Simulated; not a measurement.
Theory: DFT PBE, scalar-relativistic, plane waves, PAW. All cells share a 420 eV cutoff and Γ-centred k meshes spaced at most about 0.3 Å⁻¹ (about 0.25 or finer for metals, 2π included). No spin polarisation.

These are static total energies at zero pressure.

Two forms of GaB3Sb4 were relaxed alike.

1.

```cif
data_structure
_symmetry_space_group_name_H-M 'I-42m'
_symmetry_Int_Tables_number 121
_cell_length_a 5.5146
_cell_length_b 5.5146
_cell_length_c 10.9575
_cell_angle_alpha 90.000
_cell_angle_beta 90.000
_cell_angle_gamma 90.000
_cell_volume 333.22
loop_
_atom_site_label
_atom_site_type_symbol
_atom_site_symmetry_multiplicity
_atom_site_Wyckoff_symbol
_atom_site_fract_x
_atom_site_fract_y
_atom_site_fract_z
_atom_site_occupancy
Ga1 Ga 2 a 0.00000 0.00000 0.00000 1
B1 B 4 d 0.00000 0.50000 0.25000 1
B2 B 2 b 0.50000 0.50000 0.00000 1
Sb1 Sb 8 i 0.22733 0.77267 0.36723 1
```

2.

```cif
data_structure
_symmetry_space_group_name_H-M 'P-4m2'
_symmetry_Int_Tables_number 115
_cell_length_a 3.8661
_cell_length_b 3.8661
_cell_length_c 11.1660
_cell_angle_alpha 90.000
_cell_angle_beta 90.000
_cell_angle_gamma 90.000
_cell_volume 166.90
loop_
_atom_site_label
_atom_site_type_symbol
_atom_site_symmetry_multiplicity
_atom_site_Wyckoff_symbol
_atom_site_fract_x
_atom_site_fract_y
_atom_site_fract_z
_atom_site_occupancy
Ga1 Ga 1 d 0.00000 0.00000 0.50000 1
B1 B 1 a 0.00000 0.00000 0.00000 1
B2 B 2 f 0.50000 0.50000 0.23101 1
Sb1 Sb 2 g 0.50000 0.00000 0.11551 1
Sb2 Sb 2 g 0.00000 0.50000 0.34639 1
```

**Question.** Which form is favoured at zero pressure, and by what margin per atom?

**Answer.** They are level within the accuracy (5 meV/atom apart, with cell 1 the lower in these runs). Cell 1 has Ga and B ordered on zinc blende sites, space group I-42m (No. 121), 20.8 Å³/atom and a gap of 0.26 eV on its mesh; cell 2 has Ga and B ordered on zinc blende sites, space group P-4m2 (No. 115), 20.9 Å³/atom and no gap. Even the lower one lies +0.33 eV/atom against the reference forms of the elements (uncorrected), so neither is stable at this level. In cell 1, Ga is surrounded by 4 Sb at 2.58 Å; B on a site of symmetry -4 is surrounded by 4 Sb at 2.34 Å; Sb has 3 B at 2.29–2.34 Å and 1 Ga at 2.58 Å; 1 more site not described. In cell 2, Ga is surrounded by 4 Sb at 2.58 Å; around B on a site of symmetry -4m2 lie 4 Sb at 2.32 Å; around Sb on its first site lie 4 B at 2.32 Å; 2 more sites not described. Both come from invented guesses.

The k mesh leaves some 4 meV/atom of noise in the energy of each metallic cell. Spin–orbit coupling, which can matter for Sb, is left out. Kohn–Sham gaps at this level usually fall short of measured ones. The missing spin–orbit coupling can work the other way here. Cells relaxed within their symmetry can be saddle points.
